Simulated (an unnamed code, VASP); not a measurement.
## WS2: VASP beside the unnamed code

```
S W
1.0
     3.12363    0.00000    0.00000
    -1.56182    2.70515    0.00000
     0.00000    0.00000   25.04756
S W
2 1
Direct
  0.33333 0.66667 0.58522
  0.33333 0.66667 0.71196
  0.66667 0.33333 0.64931
```

Alike in both runs: task single point; functional PBEsol; dispersion D3(BJ); k mesh 12 × 12 × 1; occupations gaussian, width 0.04 eV; no spin polarisation.

|  | VASP | unnamed code |
| --- | --- | --- |
| version | VASP 6.6.1 | unnamed code |
| potentials or method | VASP PAW PBE potentials, release 64 (S, W_sv) | scalar-relativistic, plane waves, PAW |
| plane-wave cutoff (eV) | 520 | 420 |
| valence electrons in the cell | 26 | 26 |

The unnamed code gave:

| Item | Value |
| --- | --- |
| gap on the k mesh at the Fermi level (eV) | 1.93 |
| least direct gap on the mesh (eV) | 2.08 |
| rms of the force components (eV/Å) | 0.280 |

What did VASP give for the same quantities?

gap on the k mesh at the Fermi level (eV): 1.93; least direct gap on the mesh (eV): 2.08; rms of the force components (eV/Å): 0.276.

The unnamed code warned: «xc_potential_rough_in_thin_density».

Caveats: the PAW data sets were made with another functional, which shifts forces and pressure a little (VASP); spin-orbit coupling is left out, which moves the levels of the heavy elements. Expect the measured gap to be larger: semilocal functionals such as PBEsol lack the derivative discontinuity.

Run times:

|  | VASP | unnamed code |
| --- | --- | --- |
| wall time | not given | 2.9 s |
| run on | 1 core | 2 threads |
| processor | Intel Xeon 6975P-C (Granite Rapids) | Intel Xeon 6975P-C (Granite Rapids) |
| launch command | `mpirun -np 1 vasp_std > vasp.out` | `dft run input.yaml --threads 2 --pin off --max-ram 5120MiB --backend cpu --events-out ev --progress --plain --runs-dir out` |

Each run was timed once on a host shared with other jobs, which can slow it. A run may also have computed things that aren't shown. The unnamed code was a development build.
